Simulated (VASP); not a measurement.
Here is a VASP 6.6.1 calculation.

File INCAR:

```
SYSTEM = SnS
PREC = Accurate
ENCUT = 520
EDIFF = 1E-6
ISMEAR = -1
SIGMA = 0.05
LREAL = .FALSE.
LASPH = .TRUE.
NELM = 80
ALGO = Normal
ISIF = 2
LWAVE = .FALSE.
LCHARG = .FALSE.
MAGMOM = 0 0 0 0 0 0
LORBIT = 11
LSORBIT = .TRUE.
GGA_COMPAT = .FALSE.
```

File KPOINTS:

```
regular mesh
0
G
  5 5 5
  0 0 0
```

POSCAR

```
SnS
1.0
    3.6631762100      0.0000000000      0.0000000000
    0.0000000000      3.6631762100      0.0000000000
    0.0000000000      0.0000000000      3.6631762100
Sn S
1 1
Direct
    0.0000000000      0.0000000000      0.0000000000
    0.5000000000      0.5000000000      0.5000000000
```

The input KPOINTS_OPT:

```
path GXMGRX,MR
20
line-mode
reciprocal
 0.0000000000  0.0000000000  0.0000000000  G
 0.0000000000  0.5000000000  0.0000000000  X

 0.0000000000  0.5000000000  0.0000000000  X
 0.5000000000  0.5000000000  0.0000000000  M

 0.5000000000  0.5000000000  0.0000000000  M
 0.0000000000  0.0000000000  0.0000000000  G

 0.0000000000  0.0000000000  0.0000000000  G
 0.5000000000  0.5000000000  0.5000000000  R

 0.5000000000  0.5000000000  0.5000000000  R
 0.0000000000  0.5000000000  0.0000000000  X

 0.5000000000  0.5000000000  0.0000000000  M
 0.5000000000  0.5000000000  0.5000000000  R
```

Potentials or basis: VASP PAW LDA potentials, release 64 (Sn_d, S).

Command:

```console
$ cat potpaw_LDA.64/Sn_d/POTCAR potpaw_LDA.64/S/POTCAR > POTCAR
$ mpirun -np 1 vasp_ncl > vasp.out
```

**Question.** What does it give for the pressure?

**Answer.** -9.1 GPa.

Run time: the LDA band structure with spin-orbit coupling behind this (2 atoms in its input) needed 4.1 min of wall time on one MPI rank of AMD EPYC 7R43 (Zen 3). The host was shared with other jobs, which can slow a run.
